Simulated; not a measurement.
# Be started on a Sn site next to Sn started in the widest void in rutile SnO2, 73 atoms, charge 0

All numbers come from an electronic-structure code (PAW, plane waves, no spin–orbit coupling) at the single k point (¼, ¼, ¼) without its symmetry partners. The atoms were relaxed with PBEsol in a fixed cell; other functionals are single points on those atoms unless said otherwise. The valence top and gap of the host come from its small cell on a dense mesh, with the band extrema sought between the mesh points, lined up by the mean potential, PBEsol gap 0.92 eV, r²SCAN gap 1.68 eV.

Cell: a = 9.538 Å, b = 9.538 Å, c = 9.636 Å, α = 90.00°, β = 90.00°, γ = 90.00°.

Nearest atoms after relaxation, from the placed atom (for vacancies from the middle of the vacant sites): O at 1.60 Å, O at 1.61 Å, O at 1.76 Å, O at 1.76 Å, Sn at 2.41 Å, O at 2.73 Å, O at 2.75 Å, Sn at 2.77 Å.

Chemical potentials μ are those of reference phases of the elements at zero temperature by the same functional (the usual solids, diamond for C, grey Sn, and the molecules H2, N2, O2, F2, Cl2, Br2 and S8).

```csv
functional,E(defect) − E(host) − Σ nμ + q·E_VBM (eV),monopole (eV),alignment (eV),formation energy at E_F = VBM (eV),moment (μB),"wall time, shared host"
PBEsol,-1.08,0.00,0.00,-1.08,0 (no spin),26 s on NVIDIA GB300 (relaxation)
```

(1) Estimate the formation energy and moment that r²SCAN gives on these atoms.

r²SCAN one-electron levels near the gap (the ten most localised at most), from the host's valence top:

```
level (eV)  spin  filling  atoms sharing it  element of the atom with most weight
     -0.15  both     2.00              37.8                                spread
```

All elements are taken at their own reference at once; growth conditions shift these energies, within the limits that competing phases set.

One k point and a cell of this size can leave errors of several tenths of an eV in such numbers.

## Answers

(1) -0.27 eV at E_F = VBM, moment 0 (no spin).
